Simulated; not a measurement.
Run on HfO₂ (fluorite type): DFT, r2SCAN, PAW with the program's default frozen-core files, scalar-relativistic. This run: volume at 0.88 of the series' base cell.

The cell comes from a relaxation on PAW files under the same functional, begun from a prototype that needn't be the stable phase.

Command: `dft run input.yaml --threads 1 --pin off --max-ram 3072MiB --backend cpu --events-out ev --progress --plain --runs-dir out` It took 13 s on 1 thread of Intel(R) Xeon(R) Processor @ 2.50GHz (Skylake/Cascade Lake), on a shared host, peak memory 0.43 GiB.

```yaml
crystal:
  lattice:
    - [0.0, 2.4238162919, 2.4238162919]
    - [2.4238162919, 0.0, 2.4238162919]
    - [2.4238162919, 2.4238162919, 0.0]
  atoms:
    - { symbol: Hf, position: [0.0, 0.0, 0.0] }
    - { symbol: O, position: [0.25, 0.25, 0.25] }
    - { symbol: O, position: [0.75, 0.75, 0.75] }
kpoints:
  mp_grid: { grid: [11, 11, 11] }
scf:
  occupations: { method: fermi_dirac, width: 0.1 }
hamiltonian:
  xc: r2scan
  pseudopotentials: { kind: paw }
output:
  forces: true
  stress: true
  eigenvalues: true
  populations: true
```

Output:

```
Engine: dft
Pseudopotentials: kind: paw
Pseudopotential: Hf, paw, valence charge 26, recommended cutoff 500 eV (meta_gga), Hf.paw
Pseudopotential: O, paw, valence charge 6, recommended cutoff 500 eV (meta_gga), O.paw
Functional definition: r2SCAN
  parameter k0 = 0.174
  parameter k1 = 0.065
  parameter a1 = 4.9479
  exchange = r2scan_x(k0 = k0, k1 = k1, a1 = a1)
  correlation = r2scan_c
Crystal: 3 atoms, lattice volume = 28.479 Å³
Basis set: ecut = 500 eV, 725 PW (Γ), exchange–correlation on 100×100×100 points (64 copies of the dense FFT grid, shifted against one another)
Bands: 23, of which v1, the nominal top of the filled ones, is band 19 counted from 1 (18 counted from 0)
Symmetry: 48 space group operations
Space group: Fm-3m (ITA 225), of the structure as read, at distance tolerance 3.1e-5 Å
k-points: 56 of 1331
Non-local potential: Hf, projectors of the file, l = 0: 3, l = 1: 2, l = 2: 2, l = 3: 3
Non-local potential: O, projectors of the file, l = 0: 2, l = 1: 2, l = 2: 1
PAW form: soft (Blöchl's): semilocal exchange-correlation on the pseudo side does not see the compensation charge
PAW frozen core: Hf, regenerated for the run's functional (the file was generated under x = pbe(κ = 0.804, μ = 0.2195149727645171), c = pbe(β = 0.06672455060314922))
PAW frozen core: O, regenerated for the run's functional (the file was generated under x = pbe(κ = 0.804, μ = 0.2195149727645171), c = pbe(β = 0.06672455060314922))
PAW one-centre angular grid: Hf, 974 points (default); XC on 160 Gauss nodes
PAW one-centre angular grid: O, 302 points (default); XC on 160 Gauss nodes
Initial density: superposition of atomic densities (neutral atoms: chi_scale 0, normalization atom), corrected by the library's trained network
Initial wavefunctions: pseudopotential atomic-orbital guess
Functional: x = r2scan, c = r2scan; τ floored in thin density (d = 2e-4 eV/Å³)
SCF iter   1: F=—  HF=-16875.613399 eV  |F-HF|=—  |Δ(HF+E_count)|=         —  Δρ=1.21e-2  dr2=3.38e-2  dr2_τ=2.76e-1  ethr=1.77e-3  ⟨swp⟩=5.1  Hψ=4842  notcnv=0
preconditioner: auto → none  [insulator: Δε(μ)=4.853 eV  Ē_g=20.013 eV  σ=0.100 eV  W_gap=1.00  n_scr=14 (ndim 8)  ℏωp=41.7 eV  f_vac=0.050  D(μ)=0.00/eV (n_scr^D=0)  ε∞_Penn≈5.4]
SCF iter   2: F=—  HF=-16875.701157 eV  |F-HF|=—  |Δ(HF+E_count)|=   8.78e-2  Δρ=5.61e-3  dr2=2.77e-3  dr2_τ=1.67e-3  ethr=8.89e-5  ⟨swp⟩=2.0  Hψ=3024  notcnv=0
SCF iter   3: F=—  HF=-16875.701166 eV  |F-HF|=—  |Δ(HF+E_count)|=   8.55e-6  Δρ=2.94e-3  dr2=7.81e-4  dr2_τ=1.68e-4  ethr=7.30e-6  ⟨swp⟩=2.0  Hψ=1960  notcnv=0
SCF iter   4: F=—  HF=-16875.701326 eV  |F-HF|=—  |Δ(HF+E_count)|=   1.61e-4  Δρ=1.05e-3  dr2=3.31e-4  dr2_τ=4.30e-5  ethr=2.05e-6  ⟨swp⟩=2.0  Hψ=2223  notcnv=0
SCF iter   5: F=—  HF=-16875.701218 eV  |F-HF|=—  |Δ(HF+E_count)|=   1.09e-4  Δρ=1.01e-4  dr2=1.10e-6  dr2_τ=8.41e-7  ethr=8.71e-7  ⟨swp⟩=2.0  Hψ=2116  notcnv=0
SCF iter   6: F=—  HF=-16875.701223 eV  |F-HF|=—  |Δ(HF+E_count)|=   5.31e-6  Δρ=4.96e-5  dr2=3.59e-7  dr2_τ=7.02e-8  ethr=2.63e-10  ⟨swp⟩=6.8  Hψ=6701  notcnv=0
SCF iter   7: F=-16875.701223 eV  HF=-16875.701223 eV  |F-HF|=2.49e-8  |Δ(HF+E_count)|=   1.15e-7  Δρ=1.25e-5  dr2=3.76e-8  dr2_τ=3.83e-9  ethr=2.63e-10  ⟨swp⟩=3.0  Hψ=5014  notcnv=0
SCF 1 converged in 7 iterations: F = -16875.701223 eV  dr2 = 3.76e-8
  greatest PAW one-centre occupation: 0.999 electrons in one spin orbital (limit 2), on the Hf atom at site 0 (counted from 0), in its partial waves of l = 3
SCF converged after 7 iterations
Free energy (F): -16875.701223 eV
Harris-Foulkes:  -16875.701223 eV  (|F-HF|=2.49e-8)
Internal energy: -16875.701223 eV  (E = F + TS)
E sigma→0 (E₀):  -16875.701223 eV
Fermi energy:    20.944987 eV
--- Per-component energies (eV) ---
  E_band       = 143.204716
  E_kinetic    = 788.654982
  E_local      = -5346.371526  (includes V_loc(G=0)·N_el)
  E_nonlocal   = -1150.179143
  E_hartree    = 2494.610815
  E_xc         = -434.726917
  E_vxc        = -510.257205  (∫ρ·V_xc dr)
  E_paw        = -7274.655729  (= ΣΔE_a)
  E_vpaw       = 1344.608400  (= ΣTr[D̂ρ^β])
  E_aug_tail   = 0.001859  (compensation charges beyond the density's cutoff)
  E_vtau       = 27.521174  (kinetic-family band-sum trace: ∫τ·v_τ [+ j·A + Jᵃ·Aᵃ] dr)
  E_ewald      = -5953.293204
  E_core_change = 0.257640  (= ΣΔE_core)
  E_smearing   = -0.000000  (= −TS)
  E_closure    = 0.000000  (closes the sum)
  Σ components = -16875.701223   (vs F -16875.701223, Δ=0.00e0)
--- Forces (eV/Å), atoms counted from 1 ---
  atom   1  Hf    -0.00000000     0.00000000    -0.00000000
  atom   2  O      0.00000000     0.00000000     0.00000000
  atom   3  O      0.00000000    -0.00000000     0.00000000
  max |Σ_I F_I| component: 3.47e-18 eV/Å
--- Stress (GPa, compression-positive) ---
       45.097304      -0.000000       0.000000
        0.000000      45.097304       0.000000
        0.000000       0.000000      45.097304
  P = ⅓ Tr σ = 45.0973 GPa (450.973 kbar)
--- Band table (eV; the first three rows and the last of 56) ---
  k-point 0: bands = ["-43.4076", "-11.3181", "-11.3181", "-11.3181", "-2.0727", "1.3773", "8.2897", "8.2897", "8.2897", "8.4018", "8.4018", "8.4018", "8.6632", "12.1868", "12.1868", "12.1868", "17.9001", "17.9001", "17.9001", "23.3076", "23.3076", "26.0967", "31.4493"]
  k-point 1: bands = ["-43.4051", "-11.3945", "-11.3254", "-11.3254", "-1.9106", "1.2706", "8.2927", "8.2930", "8.2930", "8.3950", "8.3950", "8.4019", "8.6128", "12.2899", "12.2899", "12.5074", "17.6431", "17.7104", "17.7104", "23.5173", "23.5173", "26.4305", "30.8749"]
  k-point 2: bands = ["-43.3984", "-11.5901", "-11.3448", "-11.3448", "-1.4937", "1.0235", "8.3011", "8.3011", "8.3028", "8.3796", "8.3796", "8.4023", "8.5142", "12.5659", "12.5659", "13.3125", "17.0236", "17.2883", "17.2883", "23.9541", "23.9541", "27.0075", "30.0204"]
  k-point 55: bands = ["-43.3660", "-11.9360", "-11.8582", "-11.5369", "0.3362", "0.4997", "8.2992", "8.3100", "8.3374", "8.3456", "8.3549", "8.3861", "8.3946", "12.4514", "12.9871", "15.4840", "15.6845", "16.9711", "18.2664", "24.3137", "24.9796", "27.4552", "27.6286"]
--- Löwdin populations: 3 sites ---
  site symbol       q [e]
     0     Hf     24.5472
     1      O      6.6803
     2      O      6.6803
  spilling = 0.002428 (of n_electrons = 38.000000)
```

populations.tsv:

```
# site	symbol	l	j	q
# orbitals = lowdin
# n_electrons = 38.000000
# spilling = 0.002428
0	Hf	0_5S	-	1.957936
0	Hf	0_6S	-	0.411824
0	Hf	1_5P	-	5.982785
0	Hf	2_5D	-	2.197261
0	Hf	3_4F	-	13.997354
1	O	0_2S	-	1.662397
1	O	1_2P	-	5.017898
2	O	0_2S	-	1.662397
2	O	1_2P	-	5.017898
```

Next run (volume at 0.8 of the series' base cell), as changes to the input before:

```diff
   lattice:
-    - [0.0, 2.4238162919, 2.4238162919]
-    - [2.4238162919, 0.0, 2.4238162919]
-    - [2.4238162919, 2.4238162919, 0.0]
+    - [0.0, 2.3480218747, 2.3480218747]
+    - [2.3480218747, 0.0, 2.3480218747]
+    - [2.3480218747, 2.3480218747, 0.0]
   atoms:
```

Results part of the output:

```
SCF 1 converged in 7 iterations: F = -16874.592178 eV  dr2 = 4.49e-9
  greatest PAW one-centre occupation: 0.999 electrons in one spin orbital (limit 2), on the Hf atom at site 0 (counted from 0), in its partial waves of l = 3
SCF converged after 7 iterations
Free energy (F): -16874.592178 eV
Harris-Foulkes:  -16874.592178 eV  (|F-HF|=4.41e-9)
Internal energy: -16874.592178 eV  (E = F + TS)
E sigma→0 (E₀):  -16874.592178 eV
Fermi energy:    23.360384 eV
--- Per-component energies (eV) ---
  E_band       = 234.343071
  E_kinetic    = 800.584762
  E_local      = -5062.533309  (includes V_loc(G=0)·N_el)
  E_nonlocal   = -1147.976172
  E_hartree    = 2396.053284
  E_xc         = -437.688439
  E_vxc        = -514.357121  (∫ρ·V_xc dr)
  E_paw        = -7277.826035  (= ΣΔE_a)
  E_vpaw       = 1338.950884  (= ΣTr[D̂ρ^β])
  E_aug_tail   = 0.002288  (compensation charges beyond the density's cutoff)
  E_vtau       = 27.559994  (kinetic-family band-sum trace: ∫τ·v_τ [+ j·A + Jᵃ·Aᵃ] dr)
  E_ewald      = -6145.466196
  E_core_change = 0.257640  (= ΣΔE_core)
  E_smearing   = -0.000000  (= −TS)
  E_closure    = -0.000000  (closes the sum)
  Σ components = -16874.592178   (vs F -16874.592178, Δ=0.00e0)
--- Forces (eV/Å), atoms counted from 1 ---
  atom   1  Hf    -0.00000000     0.00000000     0.00000000
  atom   2  O      0.00000000     0.00000000    -0.00000000
  atom   3  O     -0.00000000     0.00000000    -0.00000000
  max |Σ_I F_I| component: 1.04e-17 eV/Å
--- Stress (GPa, compression-positive) ---
       95.824964       0.000000      -0.000000
        0.000000      95.824964      -0.000000
        0.000000       0.000000      95.824964
  P = ⅓ Tr σ = 95.8250 GPa (958.250 kbar)
--- Band table (eV; the first three rows and the last of 56) ---
  k-point 0: bands = ["-40.7253", "-8.6802", "-8.6802", "-8.6802", "-0.4627", "3.4402", "11.0384", "11.0384", "11.0384", "11.1990", "11.1990", "11.1990", "11.5343", "13.7298", "13.7298", "13.7298", "20.1586", "20.1586", "20.1586", "25.7616", "25.7616", "29.1501", "35.1542"]
  k-point 1: bands = ["-40.7211", "-8.8018", "-8.6910", "-8.6910", "-0.2491", "3.3076", "11.0420", "11.0433", "11.0433", "11.1862", "11.1862", "11.1992", "11.4401", "13.8512", "13.8512", "14.1472", "19.9001", "19.9387", "19.9387", "26.0193", "26.0193", "29.4733", "34.4226"]
  k-point 2: bands = ["-40.7099", "-9.1047", "-8.7199", "-8.7199", "0.2806", "3.0198", "11.0548", "11.0550", "11.0550", "11.1599", "11.1599", "11.1997", "11.2907", "14.1692", "14.1692", "15.1303", "19.2706", "19.4649", "19.4649", "26.5515", "26.5515", "29.9679", "33.4589"]
  k-point 55: bands = ["-40.6555", "-9.6133", "-9.4976", "-9.0076", "2.4038", "2.6577", "11.0337", "11.0398", "11.1025", "11.1138", "11.1369", "11.1805", "11.1916", "14.2372", "14.8440", "17.5805", "17.7318", "19.0894", "20.5367", "26.9752", "27.7424", "30.7185", "30.8863"]
--- Löwdin populations: 3 sites ---
  site symbol       q [e]
     0     Hf     24.6277
     1      O      6.6411
     2      O      6.6411
  spilling = 0.002371 (of n_electrons = 38.000000)
```

Next run (volume at 0.72 of the series' base cell), as changes to the input before:

```diff
   lattice:
-    - [0.0, 2.3480218747, 2.3480218747]
-    - [2.3480218747, 0.0, 2.3480218747]
-    - [2.3480218747, 2.3480218747, 0.0]
+    - [0.0, 2.2669901948, 2.2669901948]
+    - [2.2669901948, 0.0, 2.2669901948]
+    - [2.2669901948, 2.2669901948, 0.0]
   atoms:
```

Results part of the output:

```
SCF 1 converged in 7 iterations: F = -16872.452366 eV  dr2 = 1.42e-9
  greatest PAW one-centre occupation: 0.999 electrons in one spin orbital (limit 2), on the Hf atom at site 0 (counted from 0), in its partial waves of l = 3
SCF converged after 7 iterations
Free energy (F): -16872.452366 eV
Harris-Foulkes:  -16872.452366 eV  (|F-HF|=1.31e-10)
Internal energy: -16872.452366 eV  (E = F + TS)
E sigma→0 (E₀):  -16872.452366 eV
Fermi energy:    26.253934 eV
--- Per-component energies (eV) ---
  E_band       = 342.795954
  E_kinetic    = 815.622342
  E_local      = -4742.282420  (includes V_loc(G=0)·N_el)
  E_nonlocal   = -1145.026549
  E_hartree    = 2287.278605
  E_xc         = -441.251302
  E_vxc        = -519.360541  (∫ρ·V_xc dr)
  E_paw        = -7281.922109  (= ΣΔE_a)
  E_vpaw       = 1331.620256  (= ΣTr[D̂ρ^β])
  E_aug_tail   = 0.002203  (compensation charges beyond the density's cutoff)
  E_vtau       = 27.660179  (kinetic-family band-sum trace: ∫τ·v_τ [+ j·A + Jᵃ·Aᵃ] dr)
  E_ewald      = -6365.130776
  E_core_change = 0.257640  (= ΣΔE_core)
  E_smearing   = -0.000000  (= −TS)
  E_closure    = 0.000000  (closes the sum)
  Σ components = -16872.452366   (vs F -16872.452366, Δ=0.00e0)
--- Forces (eV/Å), atoms counted from 1 ---
  atom   1  Hf    -0.00000000    -0.00000000    -0.00000000
  atom   2  O     -0.00000000     0.00000000    -0.00000000
  atom   3  O     -0.00000000     0.00000000     0.00000000
  max |Σ_I F_I| component: 9.25e-18 eV/Å
--- Stress (GPa, compression-positive) ---
      175.023485       0.000000       0.000000
       -0.000000     175.023485       0.000000
        0.000000      -0.000000     175.023485
  P = ⅓ Tr σ = 175.0235 GPa (1750.235 kbar)
--- Band table (eV; the first three rows and the last of 56) ---
  k-point 0: bands = ["-37.6005", "-5.5887", "-5.5887", "-5.5887", "1.5396", "5.9321", "14.2589", "14.2589", "14.2589", "14.4993", "14.4993", "14.4993", "14.9415", "15.5871", "15.5871", "15.5871", "22.9144", "22.9144", "22.9144", "28.6637", "28.6637", "32.7581", "39.6254"]
  k-point 1: bands = ["-37.5933", "-5.7891", "-5.6053", "-5.6053", "1.8347", "5.7648", "14.2627", "14.2662", "14.2662", "14.4646", "14.4646", "14.4996", "14.6937", "15.7460", "15.7460", "16.2303", "22.6541", "22.6541", "22.6564", "28.9875", "28.9875", "33.0660", "38.6565"]
  k-point 2: bands = ["-37.5738", "-6.2661", "-5.6493", "-5.6493", "2.5220", "5.4352", "14.2781", "14.2834", "14.2834", "14.4100", "14.4100", "14.4892", "14.5003", "16.1307", "16.1307", "17.4371", "22.0229", "22.1160", "22.1160", "29.6477", "29.6477", "33.4580", "37.5708"]
  k-point 55: bands = ["-37.4792", "-7.0133", "-6.8427", "-6.0902", "4.9849", "5.3749", "14.1638", "14.2495", "14.3466", "14.3644", "14.4143", "14.4764", "14.4910", "16.4730", "17.1803", "20.1843", "20.2434", "21.6660", "23.3058", "30.1734", "31.0417", "34.6450", "34.8026"]
--- Löwdin populations: 3 sites ---
  site symbol       q [e]
     0     Hf     24.7231
     1      O      6.5930
     2      O      6.5930
  spilling = 0.002394 (of n_electrons = 38.000000)
```

Next run (volume at 0.62 of the series' base cell), as changes to the input before:

```diff
   lattice:
-    - [0.0, 2.2669901948, 2.2669901948]
-    - [2.2669901948, 0.0, 2.2669901948]
-    - [2.2669901948, 2.2669901948, 0.0]
+    - [0.0, 2.1567643986, 2.1567643986]
+    - [2.1567643986, 0.0, 2.1567643986]
+    - [2.1567643986, 2.1567643986, 0.0]
   atoms:
   mp_grid: { grid: [11, 11, 11] }
+  band_path:
+    path:
+      - [0.0, 0.0, 0.0]
+      - [0.5, 0.0, 0.5]
+      - [0.625, 0.25, 0.625]
+      - [0.375, 0.375, 0.75]
+      - [0.0, 0.0, 0.0]
+      - [0.5, 0.5, 0.5]
+      - [0.5, 0.25, 0.75]
+      - [0.5, 0.0, 0.5]
+    npoints: 8
 scf:
   populations: true
+  dos: { projected: true, de: 0.2, e_range: [-14, 8] }
```

Results part of the output:

```
SCF 1 converged in 7 iterations: F = -16867.374660 eV  dr2 = 5.96e-8
  greatest PAW one-centre occupation: 1.000 electrons in one spin orbital (limit 2), on the Hf atom at site 0 (counted from 0), in its partial waves of l = 3
NSCF: frozen V_eff on 57 k-points
SCF converged after 7 iterations
Free energy (F): -16867.374660 eV
Harris-Foulkes:  -16867.374660 eV  (|F-HF|=2.19e-8)
Internal energy: -16867.374660 eV  (E = F + TS)
E sigma→0 (E₀):  -16867.374660 eV
Fermi energy:    30.786689 eV
--- Per-component energies (eV) ---
  E_band       = 511.656750
  E_kinetic    = 840.635613
  E_local      = -4275.749899  (includes V_loc(G=0)·N_el)
  E_nonlocal   = -1139.765603
  E_hartree    = 2133.475847
  E_xc         = -446.856753
  E_vxc        = -527.372343  (∫ρ·V_xc dr)
  E_paw        = -7288.940322  (= ΣΔE_a)
  E_vpaw       = 1319.021653  (= ΣTr[D̂ρ^β])
  E_aug_tail   = 0.002443  (compensation charges beyond the density's cutoff)
  E_vtau       = 27.925612  (kinetic-family band-sum trace: ∫τ·v_τ [+ j·A + Jᵃ·Aᵃ] dr)
  E_ewald      = -6690.433627
  E_core_change = 0.257640  (= ΣΔE_core)
  E_smearing   = -0.000000  (= −TS)
  E_closure    = -0.000000  (closes the sum)
  Σ components = -16867.374660   (vs F -16867.374660, Δ=0.00e0)
--- Forces (eV/Å), atoms counted from 1 ---
  atom   1  Hf    -0.00000000     0.00000000    -0.00000000
  atom   2  O      0.00000000     0.00000000    -0.00000000
  atom   3  O     -0.00000000    -0.00000000     0.00000000
  max |Σ_I F_I| component: 4.63e-18 eV/Å
--- Stress (GPa, compression-positive) ---
      345.156078      -0.000000      -0.000000
       -0.000000     345.156078      -0.000000
       -0.000000      -0.000000     345.156078
  P = ⅓ Tr σ = 345.1561 GPa (3451.561 kbar)
--- Band table (eV; the first three rows and the last of 56) ---
  k-point 0: bands = ["-32.8957", "-0.8676", "-0.8676", "-0.8676", "4.8804", "9.8843", "18.5209", "18.5209", "18.5209", "19.1543", "19.1543", "19.1543", "19.5783", "19.5783", "19.5783", "20.2318", "27.3520", "27.3520", "27.3520", "33.1577", "33.1577", "38.3286", "46.7197"]
  k-point 1: bands = ["-32.8807", "-1.2592", "-0.8970", "-0.8970", "5.3554", "9.6525", "18.6112", "18.6112", "18.7378", "19.1630", "19.1667", "19.1667", "19.5787", "19.6383", "19.6383", "20.5402", "27.0173", "27.0173", "27.1001", "33.6036", "33.6036", "38.6126", "45.2588"]
  k-point 2: bands = ["-32.8401", "-2.1039", "-0.9746", "-0.9746", "6.3092", "9.2912", "18.8177", "18.8177", "18.9973", "19.1956", "19.1956", "19.2016", "19.5799", "19.8251", "19.8251", "21.5613", "26.3747", "26.3747", "26.4793", "34.4950", "34.4950", "38.8567", "44.0109"]
  k-point 55: bands = ["-32.6408", "-3.2961", "-3.0290", "-1.7532", "9.2357", "9.8931", "18.6279", "19.1275", "19.2911", "19.3220", "19.4367", "19.5451", "19.5661", "20.2525", "21.2155", "24.3172", "24.4985", "25.8185", "27.7659", "35.2452", "36.2181", "40.8438", "40.9805"]
--- Löwdin populations: 3 sites ---
  site symbol       q [e]
     0     Hf     24.8671
     1      O      6.5167
     2      O      6.5167
  spilling = 0.002617 (of n_electrons = 38.000000)
```

Next run (volume at 0.62 of the series' base cell, level accurate), as changes to the input before:

```diff
   mp_grid: { grid: [11, 11, 11] }
-  band_path:
-    path:
-      - [0.0, 0.0, 0.0]
-      - [0.5, 0.0, 0.5]
-      - [0.625, 0.25, 0.625]
-      - [0.375, 0.375, 0.75]
-      - [0.0, 0.0, 0.0]
-      - [0.5, 0.5, 0.5]
-      - [0.5, 0.25, 0.75]
-      - [0.5, 0.0, 0.5]
-    npoints: 8
 scf:
   xc: r2scan
-  pseudopotentials: { kind: paw }
+  pseudopotentials: { kind: paw, level: accurate }
 output:
   eigenvalues: true
-  populations: true
-  dos: { projected: true, de: 0.2, e_range: [-14, 8] }
```

Results part of the output:

```
SCF 1 converged in 8 iterations: F = -16882.226228 eV  dr2 = 3.36e-8
  greatest PAW one-centre occupation: 0.997 electrons in one spin orbital (limit 2), on the Hf atom at site 0 (counted from 0), in its partial waves of l = 3
SCF converged after 8 iterations
Free energy (F): -16882.226228 eV
Harris-Foulkes:  -16882.226228 eV  (|F-HF|=1.12e-8)
Internal energy: -16882.226228 eV  (E = F + TS)
E sigma→0 (E₀):  -16882.226228 eV
Fermi energy:    29.093982 eV
--- Per-component energies (eV) ---
  E_band       = 447.286996
  E_kinetic    = 1021.712859
  E_local      = -8038.337630  (includes V_loc(G=0)·N_el)
  E_nonlocal   = 2511.364960
  E_hartree    = 2675.155058
  E_xc         = -762.832026
  E_vxc        = -584.572296  (∫ρ·V_xc dr)
  E_paw        = -7599.106356  (= ΣΔE_a, less E_core_relax)
  E_vpaw       = 156.027046  (= ΣTr[D̂ρ^β], less what the cores' own moments, if any, meet on the grid)
  E_core_relax = -0.013992  (the energy of the cores' relaxation)
  E_aug_tail   = 0.000091  (compensation charges beyond the density's cutoff)
  E_vtau       = 30.786107  (kinetic-family band-sum trace: ∫τ·v_τ [+ j·A + Jᵃ·Aᵃ] dr)
  E_ewald      = -6690.433627
  E_core_change = 0.264434  (= ΣΔE_core)
  E_smearing   = -0.000000  (= −TS)
  E_closure    = 0.000000  (closes the sum)
  Σ components = -16882.226228   (vs F -16882.226228, Δ=0.00e0)
--- Forces (eV/Å), atoms counted from 1 ---
  atom   1  Hf    -0.00000000     0.00000000    -0.00000000
  atom   2  O      0.00000000     0.00000000    -0.00000000
  atom   3  O      0.00000000     0.00000000    -0.00000000
  max |Σ_I F_I| component: 4.63e-17 eV/Å
--- Stress (GPa, compression-positive) ---
      345.566927       0.000000      -0.000000
        0.000000     345.566927      -0.000000
        0.000000      -0.000000     345.566927
  P = ⅓ Tr σ = 345.5669 GPa (3455.669 kbar)
--- Band table (eV; the first three rows and the last of 56) ---
  k-point 0: bands = ["-34.5948", "-2.5448", "-2.5448", "-2.5448", "3.1994", "8.2158", "16.8362", "16.8362", "16.8362", "17.4456", "17.4456", "17.4456", "17.8667", "17.8667", "17.8667", "18.5245", "25.6703", "25.6703", "25.6703", "31.4542", "31.4542", "36.6135", "45.0332"]
  k-point 1: bands = ["-34.5798", "-2.9359", "-2.5741", "-2.5741", "3.6743", "7.9817", "16.9253", "16.9253", "17.0495", "17.4543", "17.4578", "17.4578", "17.8671", "17.9279", "17.9279", "18.8382", "25.3334", "25.3334", "25.4172", "31.9028", "31.9028", "36.8992", "43.5746"]
  k-point 2: bands = ["-34.5395", "-3.7794", "-2.6514", "-2.6514", "4.6275", "7.6155", "17.1275", "17.1275", "17.3008", "17.4864", "17.4864", "17.4929", "17.8682", "18.1192", "18.1192", "19.8704", "24.6879", "24.6879", "24.7928", "32.7991", "32.7991", "37.1509", "42.3194"]
  k-point 55: bands = ["-34.3414", "-4.9696", "-4.7025", "-3.4270", "7.5465", "8.2057", "16.9334", "17.4222", "17.5815", "17.6117", "17.7253", "17.8328", "17.8538", "18.5622", "19.5229", "22.6275", "22.8124", "24.1234", "26.0814", "33.5504", "34.5439", "39.1385", "39.2781"]
```

Spin–orbit coupling is left out, which matters for the heavy atoms. The PAW files were made under PBE. The structure type is held throughout; the real material can change phase at far lower pressure. At this compression frozen-core PAW has no all-electron check here.
